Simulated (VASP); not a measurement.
## From VASP inputs to the unnamed code: AlAs (strained zincblende)

INCAR

```
ENCUT = 520
ISIF = 2
LASPH = .TRUE.
IBRION = -1
ISMEAR = -1
NSW = 0
GGA = PE
NBANDS = 11
PREC = Accurate
SIGMA = 0.02
NELM = 120
LWAVE = .FALSE.
LCHARG = .FALSE.
LREAL = .FALSE.
EDIFF = 1E-7
```

KPOINTS

```
KPOINTS created by Atomic Simulation Environment
0
Gamma
8 8 8
0 0 0
```

KPOINTS_OPT

```
special points
7
Reciprocal
0.0000000000 0.0000000000 0.0000000000 1
-0.5000000000 -0.5000000000 0.0000000000 1
-0.3750000000 -0.3750000000 0.2500000000 1
-0.3750000000 0.0000000000 0.3750000000 1
0.0000000000 0.0000000000 0.5000000000 1
-0.5000000000 -0.2500000000 0.2500000000 1
0.0000000000 0.5000000000 0.5000000000 1
```

POSCAR

```
Al As
 1.0000000000000000
     0.0000000000000000    2.8389246376999999    2.9240923768000000
     2.8389246376999999    0.0000000000000000    2.9240923768000000
     2.8389246376999999    2.8389246376999999    0.0000000000000000
 Al  As
   1   1
Cartesian
  0.0000000000000000  0.0000000000000000  0.0000000000000000
  1.4194623188500000  1.4194623188500000  1.4620461883999998
```

VASP ran with the recommended PBE PAW datasets (8 valence electrons in the cell).

Task: Write an unnamed-code input for this cell and level of theory.

Result: 

```yaml
crystal:
  lattice:
    - [0.0, 2.8389246377, 2.9240923768]
    - [2.8389246377, 0.0, 2.9240923768]
    - [2.8389246377, 2.8389246377, 0.0]
  atoms:
    - { symbol: Al, position: [0.0, 0.0, 0.0] }
    - { symbol: As, position: [0.25, 0.25, 0.25] }
kpoints:
  mp_grid: { grid: [8, 8, 8] }
  band_path:
    path:
      - [0.0, 0.0, 0.0]
      - [-0.5, -0.5, 0.0]
      - [-0.375, -0.375, 0.25]
      - [-0.375, 0.0, 0.375]
      - [0.0, 0.0, 0.5]
      - [-0.5, -0.25, 0.25]
      - [0.0, 0.5, 0.5]
    npoints: 1
hamiltonian:
  xc: pbe
scf:
  occupations: { method: fermi_dirac, width: 0.02 }
  n_extra_bands: 4
output:
  forces: true
  stress: true
  eigenvalues: true
```

Other inputs would serve too.

|  | VASP | unnamed code |
| --- | --- | --- |
| gap between bands v and c | 1.40 eV | 1.41 eV |
| least direct gap | 1.70 eV | 1.69 eV |
| pressure | -0.1 GPa | -0.2 GPa |

Each program uses its own PAW datasets. VASP's cell holds 8 valence electrons and the unnamed code's 18. The unnamed code's stress includes a Pulay correction; VASP's doesn't.

Run time: the PBE single point behind this (2 atoms in its input) took 28 s on one MPI rank of Intel Xeon Platinum 8488C. The command was `mpirun -np 1 vasp_std`. The host was shared with other jobs.
